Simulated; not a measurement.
# TiTe, blende type at fixed geometry

One self-consistent run on TiTe, blende type (a known structure type filled with other elements, at an estimated volume), nothing relaxed, to see gap or metal, charges, bonding, and the stress on the cell.

Program: an electronic-structure code. Level of theory: DFT, PBE, with U_eff = 4.65 eV on Ti d, collinear spin, plane waves, PAW. These are calculated values, not measurements.

### 1 The structure

The structure is cubic, space group F-43m (No. 216). Conventional cell: a = 6.633 Å, b = 6.633 Å, c = 6.633 Å, α = 90.00°, β = 90.00°, γ = 90.00°. Ti (site symmetry -43m) has 4 Te at 2.87 Å as nearest neighbours. Te (site symmetry -43m) is surrounded by 4 Ti at 2.87 Å.

As a file:

```
CELL_PARAMETERS angstrom
0.00000 3.31665 3.31665
3.31665 0.00000 3.31665
3.31665 3.31665 0.00000
ATOMIC_POSITIONS crystal
Ti 0.00000 0.00000 0.00000
Te 0.25000 0.25000 0.25000
```

Its first density is an earlier solution for the same cell, read from a checkpoint. Its moments: Ti1 up. It was the only state met in 5 starts.

### 2 The run

File input.yaml:

```yaml
crystal:
  lattice:
    - [0.0, 3.31665159, 3.31665159]
    - [3.31665159, 0.0, 3.31665159]
    - [3.31665159, 3.31665159, 0.0]
  atoms:
    - { symbol: Ti, position: [0.0, 0.0, 0.0], spin: 2.0 }
    - { symbol: Te, position: [0.25, 0.25, 0.25] }
kpoints:
  mp_grid: { grid: [6, 6, 6], shift: [0, 0, 0] }
  band_path:
    path:
      - [0.0, 0.0, 0.0]
      - [-0.5, -0.5, 0.0]
      - [-0.375, -0.375, 0.25]
      - [-0.375, 0.0, 0.375]
      - [0.0, 0.0, 0.0]
      - [0.0, 0.0, 0.5]
      - [-0.5, -0.25, 0.25]
      - [-0.5, -0.5, 0.0]
    npoints: 8
magnetization:
  spin_polarized: true
scf:
  occupations: { method: fermi_dirac, width: 0.01 }
  lower_state_search: "off"
  max_iter: 200
hamiltonian:
  pseudopotentials: { kind: paw }
  xc: pbe
  hubbard:
    projectors: all-electron-ortho-atomic
    sites: [{ species: Ti, l: d, u_eff: 4.65 }]
basis:
  ecutwfc: 420
  fft_grid_basis: typed
output:
  forces: true
  stress: true
  eigenvalues: true
  bader: true
  populations: true
  elf: true
  write_potential: true
  volumetric_format: npy
  dos:
    e_range: [-12, 8]
    de: 0.05
    projected: { site_lists: { Te: [Te], Ti: [Ti] } }
checkpoint:
  read: saved_state
```

The program printed:

```text
Warning: checkpoint.read: basis.xc_grid differs: saved 1, current 2 (points along each axis for each point of the dense box; where the key is left out runs that use forces, runs that use the stress, dielectric runs by a finite field, finite-displacement phonons, runs of phonons.displacement_patterns under a GGA or a meta-GGA, phonons by method: dfpt, dielectric runs by the response, runs on support functions, runs on PAW files under a meta-GGA or a hybrid on one, runs at kind: all_electron or under a hybrid on a GGA, runs under a text's formulas of a gradient, and runs on PAW files that evaluate rPW86 or Becke's exchange or LYP's correlation can take a finer level, which can go by the root key accuracy; a number is taken as typed: the saved number, typed, holds this deck to the state's level, where the deck is accepted there); the SCF iterates at this deck's level from the saved density; a trajectory continued from that state goes on on another energy surface; basis.xc_grid: 1, typed and accepted, keeps it on the saved one
Warning: RAYON_NUM_THREADS=1 ignored (pool sized by the plan → 1); use --threads N
Ti: projections on atomic orbitals take those of the free atom [Ne] 3s2 3p6 3d2 4s2, of charge +0.00 (hamiltonian.pseudopotentials.projection_atoms); the dataset's partial waves leave at most 4.1e-7 of an orbital's norm unspanned inside its sphere
Te: projections on atomic orbitals take those of the free atom [Kr] 4d10 5s2 5p4, of charge +0.00 (hamiltonian.pseudopotentials.projection_atoms); the dataset's partial waves leave at most 7.8e-6 of an orbital's norm unspanned inside its sphere
Engine: dft, x86_64-unknown-linux-gnu
Pseudopotentials: kind: paw
Pseudopotential: Ti, paw, valence charge 12, recommended cutoff 420 eV (normal), Ti.paw
Pseudopotential: Te, paw, valence charge 16, recommended cutoff 420 eV (normal), Te.paw
Functional definition: PBE
  parameter kappa = 0.804
  parameter beta = 0.06672455060314922
  exchange = pbe_x(kappa = kappa, mu = beta*pi^2/3)
  correlation = pbe_c(beta = beta)
Crystal: 2 atoms, lattice volume = 72.968 Å³
Basis set: ecut = 420 eV, 1411 PW (Γ), exchange–correlation on 64×64×64 points (8 copies of the dense FFT grid, shifted against one another)
Bands: 19, of which v1, the nominal top of the filled ones, is band 14 counted from 1 (13 counted from 0)
Symmetry: 24 space group operations
Space group: F-43m (ITA 216), of the structure as read, at distance tolerance 4.2e-5 Å
Magnetic group: BNS 216.74 (UNI 1576), of the structure as read, at distance tolerance 4.2e-5 Å
k-points: 16 of 216 (time reversal used)
Non-local potential: Ti, projectors of the file, l = 0: 3, l = 1: 2, l = 2: 3, l = 3: 1
Non-local potential: Te, projectors of the file, l = 0: 2, l = 1: 2, l = 2: 2, l = 3: 2
PAW form: soft (Blöchl's): semilocal exchange-correlation on the pseudo side does not see the compensation charge
PAW one-centre angular grid: Ti, 590 points (default); XC on 64 Gauss nodes
PAW one-centre angular grid: Te, 590 points (default); XC on 64 Gauss nodes
Initial density: read from a saved state, or passed on in memory by an earlier SCF of this step, an earlier step, the calling program or the single point that the run made first
Starting moments: Σ|m| = 2 μB on 1 of 2 sites; this step starts from the density that it was given
Initial wavefunctions: pseudopotential atomic-orbital guess
Functional: x = pbe(κ = 0.804, μ = 0.2195149727645171), c = pbe(β = 0.06672455060314922)
iter 1 solved again at ethr=3.61e-6 eV; its pass at ethr=3.10e-3 eV (dr2=1.01e-3 eV) is discarded
SCF iter   1: F=—  HF=-9478.101337 eV  |F-HF|=—  |Δ(HF+E_count)|=         —  Δρ=4.37e-3 (↑4.37e-3 ↓9.78e-4)  dr2=9.95e-4  dr2_m=3.39e-3  M=2.000 μB ∫|m|=2.145 μB  β_m=0.30  ethr=3.61e-6  ⟨swp⟩=3.2  Hψ=4580  notcnv=0
preconditioner: auto → none  [insulator: Δε(μ)=2.373 eV  Ē_g=7.517 eV  σ=0.010 eV  W_gap=1.00  n_scr=14 (ndim 8)  ℏωp=13.7 eV  f_vac=0.123  D(μ)=0.00/eV (n_scr^D=0)  ε∞_Penn≈4.3]
SCF iter   2: F=—  HF=-9478.137394 eV  |F-HF|=—  |Δ(HF+E_count)|=   3.61e-2  Δρ=3.06e-3 (↑3.06e-3 ↓6.77e-4)  dr2=4.77e-4  dr2_m=1.66e-3  M=2.000 μB ∫|m|=2.140 μB  β_m=0.30  ethr=3.55e-6  ⟨swp⟩=2.6  Hψ=1009  notcnv=0
SCF iter   3: F=—  HF=-9478.165274 eV  |F-HF|=—  |Δ(HF+E_count)|=   2.79e-2  Δρ=1.16e-3 (↑1.16e-3 ↓8.97e-4)  dr2=1.11e-5  dr2_m=7.03e-4  M=2.000 μB ∫|m|=2.134 μB  β_m=1.00  ethr=1.70e-6  ⟨swp⟩=3.5  Hψ=1399  notcnv=0
SCF iter   4: F=—  HF=-9478.200215 eV  |F-HF|=—  |Δ(HF+E_count)|=   3.49e-2  Δρ=9.27e-5 (↑9.27e-5 ↓6.62e-5)  dr2=1.22e-5  dr2_m=1.46e-6  M=2.000 μB ∫|m|=2.133 μB  β_m=0.30  ethr=3.98e-8  ⟨swp⟩=4.1  Hψ=1567  notcnv=0
SCF iter   5: F=—  HF=-9478.200244 eV  |F-HF|=—  |Δ(HF+E_count)|=   2.86e-5  Δρ=7.92e-5 (↑7.92e-5 ↓5.64e-5)  dr2=1.01e-5  dr2_m=8.11e-7  M=2.000 μB ∫|m|=2.133 μB  β_m=0.30  ethr=3.98e-8  ⟨swp⟩=1.9  Hψ=668  notcnv=0
Mixer restart at iter 5: flushing history
spin-set hold released at iteration 5 (site moments contracting): the magnetisation degrees of freedom join the quasi-Newton model from the next iteration; the mixer history was flushed
SCF iter   6: F=—  HF=-9478.200273 eV  |F-HF|=—  |Δ(HF+E_count)|=   2.94e-5  Δρ=5.29e-5 (↑5.29e-5 ↓3.99e-5)  dr2=4.93e-6  dr2_m=3.88e-7  M=2.000 μB ∫|m|=2.133 μB  β_m=0.65  ethr=3.60e-8  ⟨swp⟩=1.9  Hψ=687  notcnv=0
SCF iter   7: F=—  HF=-9478.200309 eV  |F-HF|=—  |Δ(HF+E_count)|=   3.56e-5  Δρ=1.01e-5 (↑1.01e-5 ↓5.52e-6)  dr2=1.83e-7  dr2_m=9.41e-9  M=2.000 μB ∫|m|=2.133 μB  β_m=0.63  ethr=1.76e-8  ⟨swp⟩=2.0  Hψ=901  notcnv=0
SCF iter   8: F=-9478.200309 eV  HF=-9478.200309 eV  |F-HF|=1.19e-8  |Δ(HF+E_count)|=   4.22e-7  Δρ=4.54e-6 (↑4.54e-6 ↓2.00e-6)  dr2=3.38e-8  dr2_m=1.58e-9  M=2.000 μB ∫|m|=2.133 μB  ethr=3.57e-10  ⟨swp⟩=10.1  Hψ=3923  notcnv=0
SCF 1 converged in 8 iterations: F = -9478.200309 eV  dr2 = 3.38e-8
NSCF: frozen V_eff on 57 k-points
SCF converged after 8 iterations
Magnetization: 2.0000 μB (15.0000 up, 13.0000 down)
Absolute magnetization: 2.1331 μB (∫|ρ↑−ρ↓|, with the PAW one-centre terms)
Spin contamination: 0.0097 ħ² per cell (⟨S²⟩ above its minimum at these occupations)
Per-site moments (μB) at R_I (Å): [(1.7162639020853623, 1.184825619632346), (-0.04479267026395687, 1.184825619632346)]
Free energy (F): -9478.200309 eV
Harris-Foulkes:  -9478.200309 eV  (|F-HF|=1.19e-8)
Internal energy: -9478.200309 eV  (E = F + TS)
E sigma→0 (E₀):  -9478.200309 eV
Fermi energy:    6.285707 eV
--- Per-component energies (eV) ---
  E_band       = -539.472163
  E_kinetic    = 450.646818
  E_local      = -2839.888001  (includes V_loc(G=0)·N_el)
  E_nonlocal   = -296.408937
  E_hartree    = 1464.129115
  E_xc         = -220.016912
  E_vxc        = -223.615338  (∫ρ·V_xc dr)
  E_hubbard    = 1.114367  (on-site DFT+U / exact-exchange correction)
  E_vhub       = -3.512208  (the Hubbard potential's part of the band-sum identity)
  E_paw        = -5712.959777  (= ΣΔE_a)
  E_vpaw       = -554.948179  (= ΣTr[D̂ρ^β])
  E_aug_tail   = -0.000031  (compensation charges beyond the density's cutoff)
  E_ewald      = -2324.816950
  E_smearing   = -0.000000  (= −TS)
  E_closure    = -0.000000  (closes the sum)
  Σ components = -9478.200309   (vs F -9478.200309, Δ=0.00e0)
--- Forces (eV/Å), atoms counted from 1 ---
  atom   1  Ti     0.00000000    -0.00000000    -0.00000000
  atom   2  Te    -0.00000000     0.00000000     0.00000000
  max |Σ_I F_I| component: 1.04e-17 eV/Å
--- Stress (GPa, compression-positive) ---
        1.974315       0.000000      -0.000000
       -0.000000       1.974315       0.000000
       -0.000000       0.000000       1.974315
  P = ⅓ Tr σ = 1.9743 GPa (19.743 kbar)
--- Band table (eV; the first three rows and the last of 32) ---
  k-point 0 ↑: bands = ["-51.5435", "-29.7639", "-29.7639", "-29.7639", "-29.7496", "-29.7496", "-27.8249", "-27.8249", "-27.8249", "-4.7828", "3.6332", "3.6332", "4.5620", "4.5620", "4.5620", "7.6637", "10.2713", "10.2713", "10.2713"]
  k-point 1 ↑: bands = ["-51.5434", "-29.7636", "-29.7636", "-29.7626", "-29.7495", "-29.7495", "-27.8274", "-27.8254", "-27.8254", "-4.6669", "3.5236", "3.5236", "3.8539", "4.6728", "4.6728", "8.4535", "9.4815", "9.9599", "9.9599"]
  k-point 2 ↑: bands = ["-51.5432", "-29.7629", "-29.7629", "-29.7599", "-29.7492", "-29.7492", "-27.8324", "-27.8263", "-27.8263", "-4.4113", "2.8353", "3.3324", "3.3324", "4.8943", "4.8943", "8.5421", "9.3803", "9.5039", "9.5039"]
  k-point 15 ↓: bands = ["-49.9575", "-29.7698", "-29.7697", "-29.7685", "-29.7601", "-29.7600", "-26.2550", "-26.2505", "-26.2503", "-4.1196", "3.0600", "3.8110", "4.0917", "8.3885", "9.4129", "9.7981", "10.2385", "10.7728", "11.4179"]
Occupation matrices written to <dir>
--- Löwdin populations: 2 sites ---
  site symbol       q [e]    m [muB]
     0     Ti     11.0829     2.0570
     1     Te     16.8135    -0.0890
  spilling = 0.003701 (of n_electrons = 28.000000)
--- Bader charges: 2 sites ---
  site symbol  charge [e]  shift [e]    m [muB]
     0     Ti      1.2984     0.0021     1.8788
     1     Te     -1.2984     0.0021     0.1212
  estimated error of the sums over rays = 5.1e-4 e
```

It took 37 s on 1 thread of an x86-64 CPU, shared host; peak memory 0.48 GiB.

### 3 Forces on the atoms, stress on the cell

All forces vanish by the symmetry of the sites.

Principal stresses (compression positive): 1.97, 1.97, 1.97 GPa; their mean, the pressure, is 1.97 GPa.

### 4 Bands along the path

Levels near the valence-band top on the mesh at the path's corners (eV):

| point | band 14 up | band 15 up | band 16 up | band 17 up | band 12 down | band 13 down | band 14 down | band 15 down |
| --- | --- | --- | --- | --- | --- | --- | --- | --- |
| Γ | -0.46 | -0.46 | 2.64 | 5.25 | -0.33 | -0.33 | 3.05 | 5.26 |
| X | -0.91 | -0.67 | 2.50 | 3.87 | -0.79 | -0.79 | 2.98 | 4.29 |
| U | -0.34 | -0.34 | 2.84 | 3.84 | -1.42 | -0.66 | 3.42 | 4.41 |
| K | -0.34 | -0.34 | 2.84 | 3.84 | -1.42 | -0.66 | 3.42 | 4.41 |
| Γ | -0.46 | -0.46 | 2.64 | 5.25 | -0.33 | -0.33 | 3.05 | 5.26 |
| L | -0.01 | -0.01 | 3.19 | 4.27 | -0.41 | -0.41 | 3.89 | 5.07 |
| W | -0.99 | -0.04 | 2.85 | 3.78 | -1.44 | -0.97 | 3.49 | 4.40 |
| X | -0.91 | -0.67 | 2.50 | 3.87 | -0.79 | -0.79 | 2.98 | 4.29 |

The same bands between the corners:

```
distance (1/Å)  band 14 up  band 15 up  band 16 up  band 17 up
          0.00       -0.46       -0.46        2.64        5.25
          0.24       -0.53       -0.53        3.31        4.82
          0.47       -0.69       -0.69        3.97        4.30
          0.71       -0.85       -0.73        2.94        3.98
          0.95       -0.91       -0.67        2.50        3.87
          1.03       -0.83       -0.57        2.53        3.86
          1.11       -0.67       -0.45        2.61        3.84
          1.20       -0.50       -0.38        2.72        3.83
          1.28       -0.34       -0.34        2.84        3.84
          1.43       -0.54       -0.13        2.91        3.83
          1.57       -0.65       -0.06        2.94        3.82
          1.72       -0.54       -0.13        2.91        3.83
          1.86       -0.34       -0.34        2.84        3.84
          2.11       -0.40       -0.02        3.21        3.98
          2.36       -0.54       -0.05        3.75        4.22
          2.62       -0.53       -0.30        3.35        4.62
          2.87       -0.46       -0.46        2.64        5.25
          3.07       -0.40       -0.40        3.14        4.73
          3.28       -0.24       -0.24        3.87        4.06
          3.48       -0.08       -0.08        3.38        4.39
          3.69       -0.01       -0.01        3.19        4.27
          3.85       -0.12       -0.04        3.21        4.16
          4.02       -0.34       -0.07        3.13        3.96
          4.19       -0.65       -0.06        2.94        3.82
          4.36       -0.99       -0.04        2.85        3.78
          4.48       -0.99       -0.09        2.81        3.79
          4.59       -0.99       -0.24        2.69        3.82
          4.71       -0.94       -0.48        2.56        3.85
          4.83       -0.91       -0.67        2.50        3.87
```

### 5 Total and projected density of states

Counts of states in windows (eV from the Fermi level; tetrahedra), total and projected:

| from | to | total | up | down | Te p | Ti s | Ti d |
| --- | --- | --- | --- | --- | --- | --- | --- |
| -5.0 | -4.0 | 0.16 | 0.16 | 0.00 | 0.07 | 0.02 | 0.06 |
| -4.0 | -3.0 | 2.14 | 1.33 | 0.81 | 1.28 | 0.29 | 0.52 |
| -3.0 | -2.0 | 2.50 | 1.55 | 0.95 | 1.37 | 0.10 | 0.98 |
| -2.0 | -1.0 | 3.20 | 1.96 | 1.24 | 2.23 | 0.04 | 0.86 |
| -1.0 | 0.0 | 0.00 | 0.00 | 0.00 | 0.00 | 0.00 | 0.00 |
| 0.0 | 1.0 | 0.00 | 0.00 | 0.00 | 0.00 | 0.00 | 0.00 |
| 1.0 | 2.0 | 0.56 | 0.54 | 0.02 | 0.01 | 0.02 | 0.43 |
| 2.0 | 3.0 | 2.88 | 1.97 | 0.91 | 0.12 | 0.16 | 2.14 |

On the mesh the valence top lies at -1.26 eV and the conduction bottom at 1.24 eV on this scale. The bands computed are complete only to about 3.2 eV above the Fermi level.

### 6 Who holds the electrons, and the spin

Gathered by element (positive charge: electrons given up): Löwdin charges also hold the electrons that the projection spills.

| element | atoms | Bader charge (e) | Bader volume (Å³) | Löwdin charge (e) | Bader moment, size (μB) |
| --- | --- | --- | --- | --- | --- |
| Ti | 1 | +1.30 | 18.2 | +0.92 | 1.88 |
| Te | 1 | -1.30 | 54.7 | -0.81 | 0.12 |

The Löwdin projection spills 0.4 % of the electrons and depends on the orbitals chosen; where it disagrees with Bader's partition, neither is an observable.

Eigenvalues of the corrected shells' occupation matrices:

| atom | shell | spin | eigenvalues |
| --- | --- | --- | --- |
| Ti1 | d | up | 0.09 0.09 0.09 0.99 0.99 |
| Ti1 | d | down | 0.02 0.02 0.06 0.06 0.06 |

The main site moments: Ti1 up.

### 7 Maps of the fields

Maps in the plane spanned by b and c at height 0.000 along a (axes of the input's cell), one cell: b runs left to right (14 points from zero), c bottom to top (14 points), 60° apart. Near the nuclei they are pseudo-fields.

Valence density. Ten steps from '0' (0.01 e/Å³) to '9' (10.30 e/Å³), finer at the low end (step k begins (100^(k/10) - 1)/99 of the way up):
```
99731000000137
67631000000013
23321000000001
12221000000000
11221100000000
12222210000000
12233221000000
12333332100000
12234432210000
11233433211111
22223333222233
63222232222367
97321222212379
99621111111269
```

Spin density. Values in e/Å³, 14 rows by 14 columns:
```
 1.01  1.01  0.39  0.09  0.03  0.01  0.00  0.00  0.00  0.00  0.01  0.03  0.09  0.39
 0.23  0.38  0.23  0.09  0.03  0.01  0.01  0.00  0.00  0.00  0.01  0.01  0.03  0.09
 0.06  0.09  0.09  0.06  0.03  0.01  0.01  0.00  0.00  0.00  0.00  0.01  0.01  0.03
 0.02  0.04  0.04  0.04  0.02  0.01  0.01  0.00  0.00  0.00  0.00  0.00  0.01  0.01
 0.01  0.01  0.02  0.02  0.01  0.01  0.00  0.00  0.00  0.00  0.00  0.00  0.00  0.00
 0.00  0.00  0.01  0.01  0.01  0.00  0.00  0.00  0.00  0.00  0.00  0.00  0.00  0.00
 0.00  0.00  0.00  0.00  0.00  0.00  0.00  0.00  0.00  0.00  0.00  0.00  0.00  0.00
 0.00  0.00 -0.01 -0.01 -0.01 -0.01 -0.01  0.00  0.00  0.00  0.01  0.01  0.01  0.00
 0.01  0.00  0.00 -0.01 -0.01 -0.01 -0.01  0.00  0.00  0.01  0.01  0.01  0.01  0.01
 0.02  0.01  0.01  0.00 -0.01 -0.01 -0.01  0.00  0.01  0.01  0.02  0.03  0.03  0.03
 0.06  0.04  0.02  0.01  0.00 -0.01 -0.01  0.00  0.01  0.02  0.04  0.06  0.09  0.09
 0.23  0.09  0.04  0.02  0.01  0.00 -0.01  0.00  0.01  0.02  0.04  0.09  0.23  0.39
 1.01  0.38  0.09  0.04  0.01  0.00  0.00  0.00  0.00  0.01  0.04  0.09  0.38  1.01
 1.60  1.01  0.23  0.06  0.02  0.01  0.00  0.00  0.00  0.01  0.02  0.06  0.23  1.01
```

Atoms within 0.2 Å of the plane, in fractions of b and c: Ti at (0.00, 0.00).

Along short contacts, where the density is least:

| contact | length (Å) | minimum at (fraction) | density (e/Å³) | ELF |
| --- | --- | --- | --- | --- |
| Ti1–Te2 | 2.872 | 0.40 | 0.234 | 0.10 |

```
fraction  Ti1–Te2
     0.2     3.65
     0.3    0.569
     0.4    0.234
     0.5    0.299
     0.6    0.501
     0.7    0.943
     0.8     4.49
```

(Smooth valence density in e/Å³ at fractions of each contact.)

### 8 Outcome

```
                       quantity                        value
                  largest force                   0.000 eV/Å
                       pressure                      2.0 GPa
            gap (mesh and path)            2.50 eV, indirect
               least direct gap                      2.90 eV
gap on the mesh, spin up / down               2.50 / 3.30 eV
                  Bader charges         Ti +1.30, Te -1.30 e
                     net moment             2.00 μB per cell
                 largest moment  1.88 μB on Ti (Bader basin)
```

In words: There is a gap of 2.50 eV, with the least direct gap at 2.90 eV; within 0.7 eV of the edges the states project mainly on Te p (70 %) and Ti d (27 %) below and Ti d (76 %) above. Spin-orbit coupling is left out, and with elements this heavy it can move the gap by tenths of an eV. The pressure of 2.0 GPa says the cell is too small. Spin sits on Ti (1.88 μB); with one magnetic atom in the cell, no antiferromagnetic order can form, so the run doesn't settle the real magnetic state. Ti loses most charge (+1.30 e on average) and Te gains most (-1.30 e).
